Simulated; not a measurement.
A relaxed cell of In7W is given with its symmetry left out. The cell was found from a proposed guess, not taken from experiment.

Level of theory: DFT PBE, scalar-relativistic, plane waves, PAW. Cutoff 420 eV, Γ-centred mesh, Gaussian smearing, no spin polarisation.

```
In W
1.0
     3.14318    0.00000    0.00000
     0.00000    3.14318    0.00000
     0.00000    0.00000   19.97019
In W
7 1
Direct
  0.50000 0.50000 0.09885
  0.50000 0.50000 0.90115
  0.00000 0.00000 0.76977
  0.50000 0.50000 0.63445
  0.00000 0.00000 0.23023
  0.50000 0.50000 0.36555
  0.00000 0.00000 0.50000
  0.00000 0.00000 0.00000
```

Energies over the elements count from the elements' standard structures at the same level, with no fitted energy shifts.

(1) Find its symmetry and describe it.

(2) What is its formation energy per atom?

(3) Is it a metal?

## Answers

(1) P4/mmm (No. 123), with In and W ordered on fcc sites. Conventional cell: a = 3.143 Å, c = 19.970 Å. In on a site of symmetry 4mm has 4 W at 2.97 Å, 4 In at 3.14 Å and 4 In at 3.44 Å; In on a second site of symmetry 4mm has 4 In at 3.14 Å and 8 In at 3.44–3.50 Å; around In on a third site of symmetry 4mm lie 4 In at 3.14 Å and 8 In at 3.49–3.50 Å; around W lie 8 In at 2.97 Å and 4 W at 3.14 Å; 1 more site not described.

(2) +0.28 eV/atom. The separate elements lie lower, so it is unstable against them.

(3) Yes, bands cross the Fermi level on the 10×10×2 mesh.

The last run used a 10×10×2 mesh (in the run's order of axes) for its 8-atom cell and Gaussian smearing of 0.10 eV. Spin–orbit coupling, which can matter for W, is left out. A structure relaxed within its symmetry needn't be a true minimum. Another cell of the same search, in P4/nmm, lies 171 meV/atom lower, so this cell isn't the stable form at this level.

Run times: 3 of the runs behind this (PBE cell relaxation; inputs of 8 to 16 atoms) took 21 s to 10 min of wall time each, on one thread of Intel Xeon Platinum 8488C (Sapphire Rapids). Launch command: `dft run input.yaml --threads 1 --pin off --max-ram 2560MiB --backend cpu --events-out ev --progress --plain --runs-dir out`. The hosts were shared, and the program was a development build.
